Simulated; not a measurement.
5 guesses for TiHg₃Sb₂ and where they end

These are results of DFT PBE, scalar-relativistic, plane waves, PAW, not measurements. Settings: cutoff 420 eV, Γ-centred meshes spaced at most about 0.3 Å⁻¹, and about 0.25 Å⁻¹ or finer for metals (2π included), Gaussian smearing. Collinear spin in cells that started with moments and kept them past the coarse steps, no spin elsewhere.

Each guess was relaxed in cell and atoms at zero pressure, within the symmetry of its start. These are static total energies at zero pressure. Coordination counts Sb atoms around Hg and Ti (those within 1.25 times the shortest such distance or 1.15 times the sum of covalent radii, 1.27 where that leaves under three; a plus sign parts nearer from farther groups; the shortest distance is added where it exceeds 1.18 times the sum of covalent radii; a slash parts the counts of unlike sites).

| guess | made from | start group | V start (Å³/atom) | end group | V end (Å³/atom) | coordination at the end | gap on mesh (eV) | largest moment (μB) | E over the lowest end (meV/atom) |
| --- | --- | --- | --- | --- | --- | --- | --- | --- | --- |
| 1 | Sn3Te2Se type | P-3m1 | 26.2 | P-3m1 | 26.9 | Ti 6 from 3.5 Å, Hg 3+1/6 from 3.4 Å | 0 | - | 79 |
| 2 | Zr2As3S type | P4mm | 23.0 | P4mm | 27.3 | Ti 5, Hg 4 from 3.7 Å/5 | 0 | - | 7 |
| 3 | Hf2CuSb3 type | P-4m2 | 24.1 | P-4m2 | 25.2 | Ti 4, Hg 4/1+4 | 0 | - | 0 |
| 4 | TbB2Ru3 type | P6/mmm | 25.0 | ? | ? | ? | ? | ? | ? |
| 5 | random cell | P6mm | 29.3 | P6mm | 45.9 | Ti 6 from 5.6 Å, Hg 6 from 3.5 Å/6 from 3.6 Å/6 from 5.8 Å | 0 | 2.0 | 730 |

Guess 4 as it starts:

```
Ti Hg Sb
1.0
     6.81174    0.00000    0.00000
    -3.40587    5.89914    0.00000
     0.00000    0.00000    3.73127
Ti Hg Sb
1 3 2
Direct
  0.00000 0.00000 0.00000
  0.50000 0.00000 0.50000
  0.50000 0.50000 0.50000
  0.00000 0.50000 0.50000
  0.33333 0.66667 0.00000
  0.66667 0.33333 0.00000
```

**Question.** Predict the end of this guess and its energy over the lowest end.

**Answer.** It ends in space group P6/mmm (No. 191), with a = 5.536 Å, c = 6.004 Å, 26.6 Å³/atom and no gap, without spin. It lies 0.36 eV/atom over the lowest end, above guess 1 and below guess 5. Counting Sb atoms around Hg and Ti, this end has Ti 6, Hg 4 from 3.4 Å and the lowest (guess 3) has Ti 4, Hg 4/1+4.

```xyz
6
Lattice="5.5355 0.0000 0.0000 -2.7678 4.7939 0.0000 0.0000 0.0000 6.0041" Properties=species:S:1:pos:R:3 pbc="T T T"
Ti    0.0000    0.0000    0.0000
Hg    2.7678    0.0000    3.0020
Hg    1.3839    2.3970    3.0020
Hg   -1.3839    2.3970    3.0020
Sb    0.0000    3.1959    0.0000
Sb    2.7678    1.5980    0.0000
```

Energies over the elements count from the elements' standard structures at the same level, with no fitted energy shifts. The references include crystalline Hg.

**Question.** Is the lowest end bound against the elements?

**Answer.** No: its formation energy is +0.05 eV/atom. A positive value: parting into the elements would lower its energy.

For metals, differences of a few meV/atom aren't resolved. Weakly bound directions are ill-defined at this level, which has no dispersion term (P4mm), and this can change margins and order among such cells. Spin–orbit coupling, which can matter for Hg and Sb, is left out. A magnetic state wasn't ruled out in cells without spin, among them P6/mmm. Another magnetic order may lie lower. Cells relaxed within their symmetry can be saddle points. A lower structure may well exist outside this small set. Some types were kept out of the candidates beforehand, so the set may lack a known form.

Run times: 5 of the runs behind this (PBE cell relaxation; inputs of 6 atoms) needed 5.6 to 56 min of wall time each (median 8.3 min), on one thread of Arm Neoverse N1. Launch command: `dft run input.yaml --threads 1 --pin off --max-ram 2560MiB --backend cpu --events-out ev --progress --plain --runs-dir out`. The hosts were shared with other jobs. The program was a development build.
